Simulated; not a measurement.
# RbMgCO₃F — quadrupolar parameters

The cell is a refined structure from the COD whose atoms were relaxed with PBE, the cell held.

```cif
data_RbMgCO3F
_symmetry_space_group_name_H-M 'P-62m'
_symmetry_Int_Tables_number 189
_cell_length_a 9.0160
_cell_length_b 9.0160
_cell_length_c 3.9403
_cell_angle_alpha 90.000
_cell_angle_beta 90.000
_cell_angle_gamma 120.000
loop_
_atom_site_label
_atom_site_type_symbol
_atom_site_symmetry_multiplicity
_atom_site_Wyckoff_symbol
_atom_site_fract_x
_atom_site_fract_y
_atom_site_fract_z
Rb Rb 3 f 0.0000 0.3847 0.0000
Mg Mg 3 g 0.0000 0.7211 0.5000
C7 C 2 d 0.3333 0.6667 0.5000
C9 C 1 b 0.0000 0.0000 0.5000
O10 O 6 k 0.2001 0.6841 0.5000
O16 O 3 g 0.0000 0.1433 0.5000
F F 3 f 0.2765 0.2765 0.0000
```

One atom of each set is listed.

Method: Kohn–Sham DFT, r2SCAN, plane waves and PAW, scalar-relativistic, 500 eV cutoff, Γ-centred 3×3×6 k-points, Fermi–Dirac smearing 0.02 eV.

V_zz is the principal component of the electric field gradient with the largest magnitude, η = (V_xx − V_yy)/V_zz and C_Q = eQV_zz/h.

⁸⁷Rb: I = 3/2, Q = 133.5 mb; Mg-25: I = 5/2, Q = 199.4 mb; ¹⁷O: I = 5/2, Q = -25.58 mb. Nuclear quadrupole moments: year-2017 set (Pyykkö).

```json
{"site": "Rb", "atoms": "3", "first shell": "10 O at 2.94–3.17 Å, 3 F at 3.05–3.10 Å", "V_xx, V_yy, V_zz (10²¹ V/m²)": "1.36, 1.46, -2.82", "η": "0.04", "C_Q (MHz)": "-9.10"}
{"site": "Mg", "atoms": "3", "first shell": "2 F at 1.97 Å, 4 O at 1.99–2.18 Å", "V_xx, V_yy, V_zz (10²¹ V/m²)": "0.38, 0.67, -1.05", "η": "0.28", "C_Q (MHz)": "-5.04"}
{"site": "C7", "atoms": "2", "first shell": "3 O at 1.29 Å", "V_xx, V_yy, V_zz (10²¹ V/m²)": "-1.31, -1.31, 2.63", "η": "0.00", "C_Q (MHz)": "–"}
{"site": "C9", "atoms": "1", "first shell": "3 O at 1.29 Å", "V_xx, V_yy, V_zz (10²¹ V/m²)": "-1.38, -1.38, 2.75", "η": "0.00", "C_Q (MHz)": "–"}
{"site": "O10", "atoms": "6", "first shell": "1 C at 1.29 Å, 1 Mg at 1.99 Å, angle 178°; also 4 Rb at 3.09–3.17 Å", "V_xx, V_yy, V_zz (10²¹ V/m²)": "-0.77, -12.28, 13.05", "η": "0.88", "C_Q (MHz)": "-8.07"}
{"site": "O16", "atoms": "3", "first shell": "1 C at 1.29 Å, 2 Mg at 2.18 Å; also 2 Rb at 2.94 Å", "V_xx, V_yy, V_zz (10²¹ V/m²)": "-2.91, -8.95, 11.86", "η": "0.51", "C_Q (MHz)": "-7.34"}
{"site": "F", "atoms": "3", "first shell": "2 Mg at 1.97 Å, angle 179°; also 3 Rb at 3.05–3.10 Å, 2 C at 3.18 Å", "V_xx, V_yy, V_zz (10²¹ V/m²)": "-2.38, -2.80, 5.19", "η": "0.08", "C_Q (MHz)": "–"}
```

An axis of threefold or higher order runs through C7 and C9, so V_zz lies along it and η is zero. At O16 V_zz points along its shortest bond, to C (within 1°). At F V_zz points along the line of its two bonds (within 1°).

C, F have no stable isotope with a ground-state quadrupole moment in the table, so no C_Q is given.

The largest force is 0.5 eV/Å, so the atoms aren't at the calculated equilibrium and relaxing them would move these values. Without spin–orbit coupling (the program notes it for Rb) the gradients can shift by some per cent, and by up to a factor of two, as the program warns.

Hardware: 1 thread of AMD EPYC 7R43 64-Core Processor (Zen 3) (x86_64; 50 cores open to the job, memory cap 2.5 GiB, no GPU), a shared host with a load of 0.5 a core. Wall time 85 s, CPU time 84 s, peak memory 1.3 GiB.
